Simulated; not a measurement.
**Run on LiCoO2**

System: LiCoO₂, 4 atoms in the cell.

Input (lattice in Å, positions in fractions of it; a bare `kind: paw` takes the build's default datasets)
```yaml
crystal:
  lattice:
    - [1.438327, -0.861883, 5.033962]
    - [0.032313, 1.732317, 5.025676]
    - [-1.445293, -0.903215, 5.028847]
  atoms:
    - { symbol: Co, position: [0.072842, 0.308959, 0.896561], spin: 4.0 }
    - { symbol: Li, position: [0.511054, 0.863918, 1.403896] }
    - { symbol: O, position: [0.275758, 0.658668, 1.087056] }
    - { symbol: O, position: [-0.265973, 0.128272, 0.61674] }
kpoints:
  mp_grid: { grid: [3, 3, 3] }
hamiltonian:
  xc: pbe
  pseudopotentials: { kind: paw }
  hubbard: { sites: [{ species: Co, l: d, u_eff: 4.0 }], projectors: atomic }
scf:
  occupations: { method: fermi_dirac, width: 0.15 }
output:
  forces: true
  stress: true
  eigenvalues: true
magnetization:
  spin_polarized: true
```

Theory: development build, PBE+U, plane waves, PAW datasets (generated soft set 1).

What the run gave

```yaml
Plane-wave_cutoff_used: 420 eV
Pressure: -0.32 GPa
Largest_force: 3.019 eV/Å on Co1
Smearing_term_TS: 28.1 meV/atom
Net_moment: 2.01 μB
Valence_electrons: 32
Irreducible_k-points: 14
CPU_time: of the order of 40 core-seconds on a shared host
```

```json
{"atom": "Co1", "Fx (eV/Å)": "-1.302", "Fy (eV/Å)": "1.908", "Fz (eV/Å)": "-1.945", "moment (μB)": "1.94"}
{"atom": "Li2", "Fx (eV/Å)": "0.154", "Fy (eV/Å)": "0.010", "Fz (eV/Å)": "0.073", "moment (μB)": "0.00"}
{"atom": "O3", "Fx (eV/Å)": "0.176", "Fy (eV/Å)": "-0.854", "Fz (eV/Å)": "0.859", "moment (μB)": "-0.13"}
{"atom": "O4", "Fx (eV/Å)": "0.971", "Fy (eV/Å)": "-1.064", "Fz (eV/Å)": "1.013", "moment (μB)": "-0.06"}
```
Site moments are counted near each atom and needn't add up to the net moment.

Stress tensor in GPa, compression positive:
```
 8.60 -1.65  1.02
-1.65 -4.84 -0.24
 1.02 -0.24 -4.71
```

The stress includes the program's correction for the finite plane-wave basis.

The k-mesh is coarse, so these values belong to this mesh and can lie far from the converged ones. The cell is a model and need not be the structure known for this compound. With open shells the self-consistent state may not be the lowest one.
